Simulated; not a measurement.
Single sheet of SnO (a trial structure of the puckered type):

```
CELL_PARAMETERS angstrom
3.93307 0.00000 0.00000
0.00000 3.37758 0.00000
0.00000 0.00000 30.00000
ATOMIC_POSITIONS crystal
Sn 0.12863 0.25000 0.54441
Sn 0.62863 0.75000 0.45559
O 0.43137 0.75000 0.52222
O 0.93137 0.25000 0.47778
```

Theory: DFT PBE+D3(BJ), scalar-relativistic, plane waves, PAW. Settings: cutoff 420 eV, Γ-centred mesh 6×8×1 on the computed 8-atom cell, Gaussian smearing of 0.02 eV; no spin polarisation. The sheet is isolated along c (Coulomb cut-off).

Two copies are stacked at this cell; shifts count in fractions of a and b, turns are about the origin, and heights relax. Binding counts from two free sheets, negative where bound; one atom of each layer keeps its place in the plane.

**Question.** Order the stackings from most to least strongly bound.
A. Upper layer turned by 180 degrees and shifted by (0.5, 0)
B. Upper layer turned by 180 degrees and shifted by (0, 0.5)
C. Upper layer shifted by (0, 0)
D. Upper layer turned by 180 degrees and shifted by (0, 0)
E. Upper layer shifted by (0, 0.5)
F. Upper layer shifted by (0.5, 0)
G. Upper layer turned by 180 degrees and shifted by (0.5, 0.5)
H. Upper layer shifted by (0.5, 0.5)

**Answer.** C (-22.8 meV/Å²), E (-19.3 meV/Å²), B (-18.9 meV/Å²), G (-15.9 meV/Å²), D (-15.2 meV/Å²), F (-14.0 meV/Å²), A (-10.2 meV/Å²), H (-9.7 meV/Å²).

Wall time of the runs, where recorded: PBE+D3(BJ) cell relaxation (4 atoms), 47 s on one thread of Intel Xeon Platinum 8375C (Ice Lake); PBE+D3(BJ) relaxation (8 runs, 8 atoms), 3.1 to 5.4 min each on 2 threads of Arm Neoverse V1. Each time covers all that its run computed. The hosts were shared, and the program was a development build.
